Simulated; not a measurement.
Method: DFT PBE, scalar-relativistic, plane waves, PAW. Settings: cutoff 420 eV, Γ-centred meshes spaced at most about 0.3 Å⁻¹, and about 0.25 Å⁻¹ or finer for metals (2π included), Gaussian smearing. No spin polarisation.

All energies are static (0 K, no zero-point motion).

Two forms of Sn3GeSe were relaxed alike.

A.

```
CELL_PARAMETERS angstrom
5.41000 0.00000 0.00000
0.00000 5.41000 0.00000
0.00000 0.00000 5.41000
ATOMIC_POSITIONS crystal
Sn 0.00000 0.50000 0.50000
Sn 0.50000 0.00000 0.50000
Sn 0.50000 0.50000 0.00000
Ge 0.50000 0.50000 0.50000
Se 0.00000 0.00000 0.00000
```

B.

```
CELL_PARAMETERS angstrom
4.71378 0.00000 0.00000
-2.35689 4.08225 0.00000
0.00000 0.00000 16.95369
ATOMIC_POSITIONS crystal
Sn 0.66667 0.33333 0.58149
Sn 0.00000 0.00000 0.75000
Sn 0.66667 0.33333 0.91851
Sn 0.00000 0.00000 0.25000
Sn 0.33333 0.66667 0.41851
Sn 0.33333 0.66667 0.08149
Ge 0.66667 0.33333 0.75000
Ge 0.33333 0.66667 0.25000
Se 0.00000 0.00000 0.50000
Se 0.00000 0.00000 0.00000
```

**Question.** Which is lower in energy, and by how much?

**Answer.** B is lower, by 0.31 eV/atom. A has the antiperovskite type, space group Pm-3m (No. 221), 31.7 Å³/atom and no gap on its mesh; B has space group P6_3/mmc (No. 194), 32.6 Å³/atom and no gap. Counting Ge or Sn atoms around Se (for each partner element, those within 1.25 times its shortest distance or 1.15 times the sum of covalent radii, where it is the nearest in units of that sum or under 1.3; the shortest distance is added where it is long for a bond), A has Se 12 from 3.8 Å and B has Se 6. Even the lower one lies +0.18 eV/atom against the reference forms of the elements (uncorrected), so neither is stable at this level. Both come from invented guesses. The lowest form computed isn't among them: it has space group P4mm (No. 99), 30.2 Å³/atom and lies 100 meV/atom below the best shown.

The zero gap of Pm-3m, P6_3/mmc may come from the functional, which often closes small gaps. Cells relaxed within their symmetry can be saddle points. Some types were kept out of the candidates beforehand, so the set may lack a known form.
